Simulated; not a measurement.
Level of theory: DFT PBE, scalar-relativistic, plane waves, PAW. All cells share a 420 eV cutoff and Γ-centred k meshes spaced at most about 0.3 Å⁻¹ (about 0.25 or finer for metals, 2π included). No spin polarisation.

Each guess is relaxed in cell and atoms at zero pressure, on a coarse mesh first where it starts far from rest and then on a converged one. The steps can't lower the symmetry of the start, but it can rise. Energies are static (0 K, no zero-point motion).

Two unrelaxed guesses for BiO₄:

A.

```
CELL_PARAMETERS angstrom
-1.90729 1.90729 4.68360
1.90729 -1.90729 4.68360
1.90729 1.90729 -4.68360
ATOMIC_POSITIONS crystal
Bi 0.00000 0.00000 0.00000
O 0.25000 0.75000 0.50000
O 0.75000 0.25000 0.50000
O 0.38473 0.38473 0.00000
O 0.61527 0.61527 0.00000
```

B.

```
CELL_PARAMETERS angstrom
2.78676 0.00000 0.00000
-1.39338 2.41340 0.00000
0.00000 0.00000 8.96077
ATOMIC_POSITIONS crystal
Bi 0.00000 0.00000 0.00000
O 0.33333 0.66667 0.86586
O 0.33333 0.66667 0.37680
O 0.66667 0.33333 0.13414
O 0.66667 0.33333 0.62320
```

Question: Where do they end, and which end is lower?

Answer: A ends lower, by 222 meV/atom. A: I4/mmm at 13.6 Å³/atom → I4/mmm at 11.7 Å³/atom; B: P-3m1 at 12.1 Å³/atom → P-3m1 at 17.3 Å³/atom. Counting O atoms around Bi (those within 1.25 times the shortest such distance or 1.15 times the sum of covalent radii, 1.27 where that leaves under three; a plus sign parts nearer from farther groups; the shortest distance is added where it exceeds 1.18 times the sum of covalent radii), the end of A has Bi 10+8 from 2.5 Å and the end of B has Bi 6. The end of A holds O–O pairs (shortest 1.21 Å, as in O₂); in the end of B the shortest O–O distance is 1.95 Å. End of A. Conventional cell: a = 4.324 Å, c = 6.266 Å. Bi is surrounded by 10 O at 2.53–2.67 Å and 8 O at 3.12 Å; O on a site of symmetry -4m2 has 4 O at 2.37 Å and 4 Bi at 2.67 Å; O on a site of symmetry 4mm is surrounded by 1 O at 1.21 Å, 4 O at 2.37 Å and 1 Bi at 2.53 Å. End of B. Conventional cell: a = 3.335 Å, c = 8.984 Å. Bi is surrounded by 6 O at 2.23 Å; O on its first site is surrounded by 3 Bi at 2.23 Å; around O on its second site lie 3 O at 1.95 Å (long against the sum of covalent radii).

Ends held by symmetry can be saddle points. Neither end is the lowest form computed: that has space group I4/mmm (No. 139) and lies 0.44 eV/atom below the better end. Even the lowest of the cells shown lies +0.13 eV/atom against the elements. No dispersion correction is applied, so the spacing and binding between layers, chains or molecules are poorly described (P-3m1), and this can change margins and order among such cells. Spin–orbit coupling, which can matter for Bi, is left out. In I4/mmm, P-3m1 an odd number of electrons in the primitive cell allows no gap without spin; a larger cell or a magnetic state could open one. A magnetic state wasn't ruled out in cells without spin, among them I4/mmm, P-3m1.

Some types were kept out of the candidates beforehand, so the set may lack a known form.
